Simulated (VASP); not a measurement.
# AlRu, equation of state: which settings are enough?

AlRu, Pm-3m (no. 221), 2 atoms in the cell. R2SCAN; PAW potentials Ru_pv, Al (PBE set). VASP 6.6.1.

Wanted: equilibrium volume within 1 %; bulk modulus within 5 %.

What the run is for: equation of state.

The series start from Plane-wave cutoff (eV): 310; Smearing width (eV): 0.07; k-point mesh: 12 × 12 × 12; Volumes: 5 from 0.92 to 1.08; Precision mode (PREC): Accurate; Aspherical gradient terms in the spheres (LASPH): yes; Start of each volume: each volume from scratch. Each series keeps the choices made before it, and each single choice may use up half of a tolerance. Times cover all steps of a run.

## Plane-wave cutoff (eV)

| Plane-wave cutoff (eV) | Equilibrium volume (Å³/atom) | Bulk modulus (GPa) | Time (s) |
|---|---|---|---|
| 190 | 13.38 | 184.2 | 56 |
| 240 | 13.28 | 225.1 | 69 |
| 280 | 13.28 | 222.2 | 79 |
| 310 | 13.28 | 223.4 | 98 |
| 360 | 13.27 | 223.2 | 108 |
| 420 | 13.27 | 222.9 | 131 |
| 500 | 13.26 | 223 | 173 |
| 620 (reference) | 13.26 | 222.8 | 224 |

## Smearing width (eV)

| Smearing width (eV) | Equilibrium volume (Å³/atom) | Bulk modulus (GPa) | Time (s) |
|---|---|---|---|
| 0.3 | 13.29 | 224.8 | 72 |
| 0.2 | 13.28 | 225 | 70 |
| 0.15 | 13.28 | 225.1 | 69 |
| 0.1 | 13.28 | 225.1 | 79 |
| 0.07 | 13.28 | 225.1 | 69 |
| 0.04 (reference) | 13.28 | 225.1 | 73 |

These runs use the 12 × 12 × 12 mesh, and narrower widths need denser meshes.

## k-point mesh

| k-point mesh | Equilibrium volume (Å³/atom) | Bulk modulus (GPa) |
|---|---|---|
| 4 × 4 × 4 | 13.16 | 231.1 |
| 5 × 5 × 5 | 13.34 | 235 |
| 7 × 7 × 7 | 13.32 | 222.1 |
| 8 × 8 × 8 | 13.33 | 222.3 |
| 10 × 10 × 10 | 13.28 | 225 |
| 12 × 12 × 12 | 13.29 | 224.8 |
| 15 × 15 × 15 | 13.29 | 222.8 |
| 17 × 17 × 17 (reference) | 13.3 | 222.5 |

## Volumes

| Volumes | Equilibrium volume (Å³/atom) | Bulk modulus (GPa) | Time (s) |
|---|---|---|---|
| 5 from 0.88 to 1.12 | 13.3 | 222.3 | 34 |
| 5 from 0.92 to 1.08 | 13.32 | 222.1 | 34 |
| 7 from 0.91 to 1.09 (reference) | 13.3 | 217.7 | 49 |

## Precision mode (PREC)

| Precision mode (PREC) | Equilibrium volume (Å³/atom) | Bulk modulus (GPa) | Time (s) |
|---|---|---|---|
| SingleN | 13.32 | 229.5 | 31 |
| Normal | 13.28 | 225.6 | 31 |
| Accurate (reference) | 13.3 | 222.3 | 34 |

## Aspherical gradient terms in the spheres (LASPH)

| Aspherical gradient terms in the spheres (LASPH) | Equilibrium volume (Å³/atom) | Bulk modulus (GPa) | Time (s) |
|---|---|---|---|
| yes | 13.28 | 225.6 | 31 |
| no | 13.28 | 225.6 | 12 |

## Start of each volume

| Start of each volume | Equilibrium volume (Å³/atom) | Bulk modulus (GPa) | Time (s) |
|---|---|---|---|
| each volume from scratch | 13.28 | 225.6 | 12 |
| orbitals of the volume before (WAVECAR) | 13.28 | 225.6 | 11 |

## Question

The rows run from the loosest to the tightest (no order: aspherical gradient terms in the spheres, start of each volume). For each series: choose the loosest value from which every tighter one stays within half of the tolerance; where there is no order, keep the first row unless others stay within half of the tolerance and take at least 30 % less time, and then take the fastest.

## Answer

- Plane-wave cutoff (eV): 240
- Smearing width (eV): 0.3
- k-point mesh: 7 × 7 × 7
- Volumes: 5 from 0.88 to 1.12
- Precision mode (PREC): Normal
- Aspherical gradient terms in the spheres (LASPH): no
- Start of each volume: each volume from scratch

## All choices together

| Input | Equilibrium volume (Å³/atom) | Bulk modulus (GPa) |
|---|---|---|
| the program's defaults (naive) | 13.31 | 227 |
| chosen settings | 13.28 | 225.6 |
| reference settings throughout | 13.27 | 222.5 |

The tolerance is met.

## The input

INCAR:
```
METAGGA = R2SCAN
ISMEAR = 0
SIGMA = 0.3
LWAVE = F
LCHARG = F
ISIF = 2
NSW = 0
PREC = Normal
LASPH = F
LREAL = F
ALGO = Normal
EDIFF = 1E-7
NELM = 120
GGA_COMPAT = F
ENCUT = 240
LMIXTAU = T
KPAR = 2
```

KPOINTS:
```
Automatic mesh
0
Gamma
  7 7 7
  0 0 0
```

POSCAR.step1:
```
AlRu
1.0
    2.8668023289      0.0000000000      0.0000000000
    0.0000000000      2.8668023289      0.0000000000
    0.0000000000      0.0000000000      2.8668023289
Ru Al
1 1
Direct
    0.5000000000      0.5000000000      0.5000000000
    0.0000000000      0.0000000000      0.0000000000
```

POSCAR.step2:
```
AlRu
1.0
    2.9305298028      0.0000000000      0.0000000000
    0.0000000000      2.9305298028      0.0000000000
    0.0000000000      0.0000000000      2.9305298028
Ru Al
1 1
Direct
    0.5000000000      0.5000000000      0.5000000000
    0.0000000000      0.0000000000      0.0000000000
```

POSCAR.step3:
```
AlRu
1.0
    2.9916000000      0.0000000000      0.0000000000
    0.0000000000      2.9916000000      0.0000000000
    0.0000000000      0.0000000000      2.9916000000
Ru Al
1 1
Direct
    0.5000000000      0.5000000000      0.5000000000
    0.0000000000      0.0000000000      0.0000000000
```

POSCAR.step4:
```
AlRu
1.0
    3.0502737196      0.0000000000      0.0000000000
    0.0000000000      3.0502737196      0.0000000000
    0.0000000000      0.0000000000      3.0502737196
Ru Al
1 1
Direct
    0.5000000000      0.5000000000      0.5000000000
    0.0000000000      0.0000000000      0.0000000000
```

POSCAR.step5:
```
AlRu
1.0
    3.1067730710      0.0000000000      0.0000000000
    0.0000000000      3.1067730710      0.0000000000
    0.0000000000      0.0000000000      3.1067730710
Ru Al
1 1
Direct
    0.5000000000      0.5000000000      0.5000000000
    0.0000000000      0.0000000000      0.0000000000
```

Commands (each step's output is kept before the next begins):
```
cat potpaw_PBE.64/Ru_pv/POTCAR potpaw_PBE.64/Al/POTCAR > POTCAR
cp POSCAR.step1 POSCAR
mpirun -np 2 vasp_std > vasp.out
cp POSCAR.step2 POSCAR
mpirun -np 2 vasp_std > vasp.out
cp POSCAR.step3 POSCAR
mpirun -np 2 vasp_std > vasp.out
cp POSCAR.step4 POSCAR
mpirun -np 2 vasp_std > vasp.out
cp POSCAR.step5 POSCAR
mpirun -np 2 vasp_std > vasp.out
```

The naive input happens to agree within the tolerance here, in 6.0 s.

The chosen input took VASP 6.6.1 12 s on 2 cores (AMD EPYC 9R45 (Zen 5)), a shared host.

## An input that fails: cutoff far too low, on coarse grids (PREC = Low)

The electronic steps end as usual, but the curve of energy over volume can't be fitted.

Changes against the starting input:
```
(all steps)
- PREC = Accurate
- NELM = 120
- ENCUT = 310
+ PREC = Low
+ NELM = 100
+ ENCUT = 140
```
